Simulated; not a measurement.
Relaxed free-standing sheet of SiSO (a trial structure of the 1H type):

```yaml
crystal:
  lattice:
    - [2.93552, 0.00000, 0.00000]
    - [-1.46776, 2.54224, 0.00000]
    - [0.00000, 0.00000, 32.00000]
  periodic: [true, true, false]
  atoms:
    - { symbol: Si, position: [0.00000, 0.00000, 0.50498] }
    - { symbol: O, position: [0.33333, 0.66667, 0.53696] }
    - { symbol: S, position: [0.33333, 0.66667, 0.45806] }
```

Method: DFT PBE+D3(BJ), scalar-relativistic, plane waves, PAW. Plane waves to 420 eV, a k mesh through Γ of 18×18×1 on the computed 3-atom cell and Gaussian smearing (0.10 eV); no spin polarisation. The sheet is isolated along c (Coulomb cut-off).

For the sheet, the band gap on the sampled k points is none (metal or semimetal). The work function is 5.46 eV (top face), 4.44 eV (bottom face). The bader charges (e) is Si1 2.65, O2 -1.48, S3 -1.17.

Path Γ–M–K–Γ, 16 steps a segment, one row in 4; levels in eV from the Fermi level, bands counted among those of the PAW valence electrons:

```tsv
k (1/Å)	point	band 5	band 6	band 7	band 8	band 9	band 10
0.000	Γ	-4.88	-3.82	-0.21	0.02	0.02	3.85
0.309		-5.05	-3.70	-1.65	-0.47	0.65	4.12
0.618		-5.46	-4.62	-3.09	-1.32	1.46	2.76
0.927		-6.56	-5.82	-2.65	-1.96	1.04	1.41
1.236	M	-6.33	-5.96	-2.34	-2.18	0.40	0.96
1.414		-6.50	-6.13	-2.99	-2.21	0.51	1.61
1.593		-7.33	-6.11	-4.21	-2.12	0.76	2.41
1.771		-7.09	-6.01	-5.26	-2.00	1.13	2.21
1.949	K	-6.91	-5.95	-5.72	-1.95	1.54	1.69
2.306		-6.74	-6.25	-4.63	-2.29	1.46	2.67
2.663		-6.11	-4.98	-2.94	-2.71	2.03	3.52
3.019		-5.15	-3.67	-1.96	-0.78	0.87	4.18
3.376	Γ	-4.88	-3.82	-0.21	0.02	0.02	3.85
```

Timing: the PBE+D3(BJ) single point behind this (3 atoms in its input) needed 2.4 min of wall time on one thread (processor not recorded). The program was a development build.
